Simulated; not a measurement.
Method: DFT PBE, scalar-relativistic, plane waves, PAW. All cells share a 420 eV cutoff and Γ-centred k meshes spaced at most about 0.3 Å⁻¹ (about 0.25 or finer for metals, 2π included). Spin is collinear in cells that carry moments; the others ran without spin or lost their moments.

All energies are static (0 K, no zero-point motion).

Compare these two cells of Ti3Al4Ni, each relaxed at this level.

A. (parallel moments up to 0.5 μB, small opposite ones on other atoms)

```yaml
crystal:
  lattice:
    - [4.00556, 0.00000, 0.00000]
    - [0.00000, 4.00556, 0.00000]
    - [0.00000, 0.00000, 7.64128]
  atoms:
    - { symbol: Ti, position: [0.50000, 0.50000, 0.00000] }
    - { symbol: Al, position: [0.00000, 0.50000, 0.73596] }
    - { symbol: Al, position: [0.00000, 0.50000, 0.26404] }
    - { symbol: Al, position: [0.50000, 0.00000, 0.73596] }
    - { symbol: Al, position: [0.50000, 0.00000, 0.26404] }
    - { symbol: Ti, position: [0.00000, 0.00000, 0.00000] }
    - { symbol: Ti, position: [0.50000, 0.50000, 0.50000] }
    - { symbol: Ni, position: [0.00000, 0.00000, 0.50000] }
```

B. (no moments)

```yaml
crystal:
  lattice:
    - [-3.12460, 3.12460, 3.12460]
    - [3.12460, -3.12460, 3.12460]
    - [3.12460, 3.12460, -3.12460]
  atoms:
    - { symbol: Ti, position: [0.00000, 0.50000, 0.50000] }
    - { symbol: Ti, position: [0.50000, 0.50000, 0.00000] }
    - { symbol: Ti, position: [0.50000, 0.00000, 0.50000] }
    - { symbol: Al, position: [0.50000, 0.00000, 0.00000] }
    - { symbol: Al, position: [0.00000, 0.00000, 0.50000] }
    - { symbol: Al, position: [0.50000, 0.50000, 0.50000] }
    - { symbol: Al, position: [0.00000, 0.50000, 0.00000] }
    - { symbol: Ni, position: [0.00000, 0.00000, 0.00000] }
```

Question: Which would you expect to be lower, and how large is the difference?

Answer: A is lower, by 37 meV/atom. A has space group P4/mmm (No. 123), 15.3 Å³/atom and no gap on its mesh; B has space group Im-3m (No. 229), 15.3 Å³/atom and no gap. Counting all near atoms (those within 1.25 times the shortest distance at each site; a plus sign parts nearer from farther groups), A has Ti 12, Al 12, Ni 12 and B has Ti 8+6, Al 8+6, Ni 8+6. Their magnetic states differ too, which can make part of the margin. In A, Ti on its first site is surrounded by 4 Ti at 2.83 Å and 8 Al at 2.84 Å; Al has 2 Ni at 2.69 Å, 6 Ti at 2.69–2.84 Å and 4 Al at 2.83 Å; Ni is surrounded by 8 Al at 2.69 Å and 4 Ti at 2.83 Å; 2 more sites not described. In B, around Ti lie 8 Al at 2.71 Å, 2 Ni at 3.12 Å and 4 Ti at 3.12 Å; Al has 2 Ni at 2.71 Å, 6 Ti at 2.71 Å and 6 Al at 3.12 Å; Ni is surrounded by 8 Al at 2.71 Å and 6 Ti at 3.12 Å. Both come from invented guesses. The lowest form computed isn't among them: it has space group P4/mmm (No. 123), 15.2 Å³/atom and lies 101 meV/atom below the best shown.

Another magnetic order may lie lower. Cells relaxed within their symmetry can be saddle points. Some structure types and database cells were kept out of the candidates from the start, so a known form may be missing.
